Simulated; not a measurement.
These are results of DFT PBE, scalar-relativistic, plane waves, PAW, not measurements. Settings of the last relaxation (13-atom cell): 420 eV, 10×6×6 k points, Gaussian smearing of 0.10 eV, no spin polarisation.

Formation energies are uncorrected and refer to the elements' standard structures at the same level (F₂ as a molecule).

Q: Find a candidate orthorhombic metal with formula CsAl3F9, with a formation energy near −3.11 eV/atom and about 14 Å³ per atom, in a cell of 13 atoms. Its symmetry should be Pmmm (No. 47).

A: CsAl3F9, space group Pmmm (No. 47). Around Cs lie 8 F at 3.20 Å and 10 F at 3.71–3.73 Å; Al on a site of symmetry mm2 is surrounded by 6 F at 1.78–1.99 Å; Al on a site of symmetry mmm is surrounded by 6 F at 1.88–1.92 Å; around F on a site of symmetry mm2 lie 2 Al at 1.88 Å; 4 more sites not described.

```xyz
13
Lattice="3.7651 0.0000 0.0000 0.0000 6.4414 0.0000 0.0000 0.0000 7.4104" Properties=species:S:1:pos:R:3 pbc="T T T"
Cs    1.8825    3.2207    3.7052
Al    0.0000    0.0000    1.7821
Al    0.0000    0.0000    5.6282
Al    0.0000    3.2207    0.0000
F     1.8825    0.0000    1.8499
F     0.0000    0.0000    0.0000
F     0.0000    0.0000    3.7052
F     0.0000    4.4853    1.4429
F     0.0000    1.9561    1.4429
F     1.8825    0.0000    5.5605
F     0.0000    4.4853    5.9674
F     0.0000    1.9561    5.9674
F     1.8825    3.2207    0.0000
```

| Property | Result |
| --- | --- |
| Volume per atom | 13.82 Å³ |
| Density | 3.56 g/cm³ |
| Energy over the elements | −3.11 eV/atom |
| Gap on the 10×6×6 mesh of the 13-atom cell | 0 eV (a metal) |

The structure comes from a generated guess, relaxed at this level; another structure or a mixture of phases may lie lower. Other answers may fit too; this one was computed.

An odd number of electrons in the primitive cell allows no gap without spin; a larger cell or a magnetic state could open one. Symmetry constrained the relaxation, so the result can be a saddle point.

Wall time of the runs with 13 atoms in the input, where recorded: PBE single point (3 runs), 37 s to 2.7 min each; PBE cell relaxation (3 runs), 68 s to 7.2 min each. They ran on one thread of AMD EPYC 7571. Launch command: `dft run input.yaml --threads 1 --pin off --max-ram 2560MiB --backend cpu --events-out ev --progress --plain --runs-dir out`. Each time covers all that its run computed. The hosts were shared, so the times are rough. The program was a development build.
